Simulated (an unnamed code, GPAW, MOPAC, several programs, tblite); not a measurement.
# BAs (honeycomb monolayer) from semi-empirical methods to plane-wave DFT

BAs (honeycomb monolayer), relaxed with r2SCAN in the unnamed code, was computed with several methods. In-plane lattice: a = 3.366 Å, b = 3.366 Å, γ = 120.0°; thickness between the outer nuclei 0.00 Å. Around B lie 3 As at 1.94 Å; around As lie 3 B at 1.94 Å. Spin-unpolarised throughout. Whether this structure exists isn't addressed.

```xyz
2
Lattice="3.3657 0.0000 0.0000 -1.6829 2.9148 0.0000 0.0000 0.0000 24.6000" Properties=species:S:1:pos:R:3 pbc="T T F"
B     0.0000    1.9432    8.1999
As    1.6829    0.9716    8.2001
```
Periodic in the plane only; c spans the vacuum.

Gaps and times are for a single point on this cell. Times are rough, from shared hosts (Arm Neoverse V1), and each method has its own mesh and cell size. A dagger marks a closed or tiny gap in a crystal that DFT finds insulating: a failure of the method or a wrong SCF state. PM6 (MOPAC): levels, charges or heat of formation failed a check of plausibility, so no values are given. PM6 (MOPAC), PM7 (MOPAC), GFN1-xTB (tblite), GFN2-xTB (tblite) treat a cluster of cells at its zone centre, which samples few k points: where these miss a band edge, the gap comes out too large for that reason alone. Gaps from k meshes are read at a limited set of points (mesh, symmetry points, PBE's band edges), so each method's own least gap may be somewhat smaller. xTB and the PM methods were fitted mostly to molecules, and can miss a solid's gap by electronvolts. Minimal bases can be far off for gaps. GLLB-SC's gap includes the derivative discontinuity. d marks a direct gap, i an indirect one (no mark: not told apart), a dash a value that wasn't computed or didn't pass its checks.

| method | kind | gap (eV) | atoms computed | processor time |
| --- | --- | --- | --- | --- |
| PM6 (MOPAC) | semi-empirical | – | 18 | – |
| PM7 (MOPAC) | semi-empirical | 2.58 | 18 | – |
| GFN1-xTB (tblite) | tight binding | 0.28† | 18 | – |
| GFN2-xTB (tblite) | tight binding | 0.35 | 18 | – |
| light PBE (260 eV and a coarse mesh) | light plane-wave | 0.75 d | 2 | 2.5 s |
| PBE/single zeta (GPAW) | small basis | 0.73 d | 2 | – |
| PBE | semilocal | 0.75 d | 2 | 9.1 s |
| GLLB-SC (GPAW) | model potential | 1.37 | 2 | – |
| r2SCAN | semilocal | 0.98 d | 2 | 22 s |

Against r2SCAN (0.98 eV) and with closed or daggered gaps left aside, the nearest gap at the points sampled is that of light PBE (260 eV and a coarse mesh) (-0.23 eV) and the farthest that of PM7 (MOPAC) (+1.60 eV). r2SCAN is only a yardstick of convenience: semilocal gaps usually lie below measured ones, which GLLB-SC and hybrids aim to mend.

The runs are scalar-relativistic, without spin-orbit coupling.
